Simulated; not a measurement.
# VPbO3: the cost of one run

Computed with an electronic-structure code (DFT PBE, scalar-relativistic, plane waves, PAW, unless a step's input says otherwise).

2 further runs of the same task are left out: 2 that didn't finish. Runs told in other sessions of the task aren't counted.

**1. The starting structure**

It takes space group P4mm (No. 99, tetragonal). Conventional cell: a = 3.800 Å, b = 3.800 Å, c = 4.670 Å, α = 90.00°, β = 90.00°, γ = 90.00°. V (site symmetry 4mm) is surrounded by 5 O at 1.67 to 1.98 Å. Pb (site symmetry 4mm) has 4 O at 2.39 Å in its first shell of neighbours. Around O (site symmetry 2mm) lie 2 V at 1.98 Å and 2 Pb at 2.39 Å. O (site symmetry 4mm) is surrounded by 1 V at 1.67 Å.

Structure file:

```
CELL_PARAMETERS angstrom
3.80005 0.00000 0.00000
0.00000 3.80005 0.00000
0.00000 0.00000 4.67030
ATOMIC_POSITIONS crystal
V 0.00000 0.00000 0.00000
Pb 0.50000 0.50000 0.57080
O 0.50000 0.00000 0.88060
O 0.00000 0.50000 0.88060
O 0.00000 0.00000 0.35800
```

The structure comes from the Crystallography Open Database.

(A quick probe on a coarse mesh, which set the mesh and smearing, is not shown.)

**3. Rough relaxation on the coarse mesh**

The input, input.yaml:

```yaml
crystal:
  lattice:
    - [3.80005, 0.0, 0.0]
    - [0.0, 3.80005, 0.0]
    - [0.0, 0.0, 4.6703]
  atoms:
    - { symbol: V, position: [0.0, 0.0, 0.0], spin: 0.76 }
    - { symbol: Pb, position: [0.5, 0.5, 0.5708] }
    - { symbol: O, position: [0.5, 0.0, 0.8806] }
    - { symbol: O, position: [0.0, 0.5, 0.8806] }
    - { symbol: O, position: [0.0, 0.0, 0.358] }
basis:
  ecutwfc: 420
kpoints:
  mp_grid: { grid: [6, 6, 4] }
hamiltonian:
  xc: pbe
scf:
  occupations: { method: gaussian, width: 0.1 }
output:
  forces: true
  stress: true
  eigenvalues: true
  populations: true
magnetization:
  spin_polarized: true
relax:
  adjacent_minimum: "off"
  f_tol: 0.05
  max_steps: 80
  cell: { stress_tol: 0.5 }
```

The run is started by

```console
$ dft run input.yaml --threads 1 --pin off --max-ram 2560MiB --backend cpu --events-out ev --progress --plain --runs-dir out
```

What time and memory should one allow on 1 thread of Arm Neoverse V1, shared host?

About 2.5 min, with a peak of 0.4 GiB.
